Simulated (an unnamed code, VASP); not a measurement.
# H15C4N: VASP beside the unnamed code

```
CELL_PARAMETERS angstrom
7.64032 0.00000 0.00000
0.00000 7.64032 0.00000
0.00000 0.00000 7.64032
ATOMIC_POSITIONS crystal
N 0.74679 0.22134 0.77747
N 0.62502 0.88186 0.59032
H 0.85442 0.20932 0.85609
H 0.72534 0.35233 0.76311
H 0.64220 0.17420 0.84716
H 0.65930 0.97720 0.50314
H 0.70959 0.89853 0.69247
H 0.65580 0.76415 0.53343
H 0.22497 0.14374 0.62112
H 0.35025 0.26826 0.47336
H 0.24060 0.37120 0.64817
H 0.07137 0.41939 0.36940
H 0.05612 0.19082 0.33622
H 0.94619 0.28922 0.51452
H 0.76319 0.81726 0.11219
H 0.81829 0.76695 0.89398
H 0.70014 0.61359 0.01900
H 0.01489 0.52158 0.99887
H 0.08409 0.72482 0.08450
H 0.96578 0.57639 0.21733
H 0.40048 0.52213 0.18810
H 0.30175 0.31498 0.21553
H 0.53014 0.32974 0.18072
H 0.37044 0.23506 0.90388
H 0.24374 0.42724 0.91288
H 0.46983 0.44255 0.87205
H 0.93101 0.66099 0.66443
H 0.13532 0.56785 0.60895
H 0.11454 0.69324 0.80158
H 0.26268 0.87057 0.57297
H 0.07867 0.84407 0.43174
H 0.05611 0.96180 0.62995
C 0.22927 0.26775 0.55026
C 0.06678 0.29280 0.43674
C 0.80489 0.71148 0.02502
C 0.97654 0.62951 0.08503
C 0.40316 0.38563 0.14381
C 0.37078 0.37168 0.94778
C 0.07275 0.68314 0.66558
C 0.12085 0.84895 0.56871
```

Alike in both runs: functional PBE; dispersion D3(BJ); k mesh 1 × 1 × 1; occupations fermi-dirac, width 0.02 eV; no spin polarisation.

The unnamed code relaxed the structure, and its values are those at the end. VASP's run is a single point on that final structure, the one shown.

```csv
,VASP,unnamed code
version,VASP 6.6.1,unnamed code
potentials or method,"VASP PAW PBE potentials, release 64 (N, H, C)","scalar-relativistic, plane waves, PAW"
plane-wave cutoff (eV),520,420
valence electrons in the cell,72,72
```

```csv
,VASP,unnamed code,unnamed code less VASP
gap on the k mesh at the Fermi level (eV),4.35,4.37,+0.016
rms of the force components (eV/Å),0.067,0.065,-0.0025
dispersion energy (meV/atom),-34.1,-34.1,0.00
```

The unnamed code warned: «xc_potential_rough_in_thin_density».

PBE gaps usually lie below the measured ones, often by a third to a half.

Cost of the runs:

|  | VASP | unnamed code |
| --- | --- | --- |
| wall time | not given | 7 s |
| run on | 1 core | 1 thread |
| processor | Intel Xeon Platinum 8488C (Sapphire Rapids) | Arm Neoverse V2 |
| launch command | `mpirun -np 1 vasp_gam > vasp.out` | `dft run input.yaml --threads 1 --pin off --max-ram 3072MiB --backend cpu --events-out ev --progress --plain --runs-dir out` |

Each run was timed once on a shared host, so it is rough. The unnamed code's time covers its whole relaxation, of 2 steps. The unnamed code was a development build.
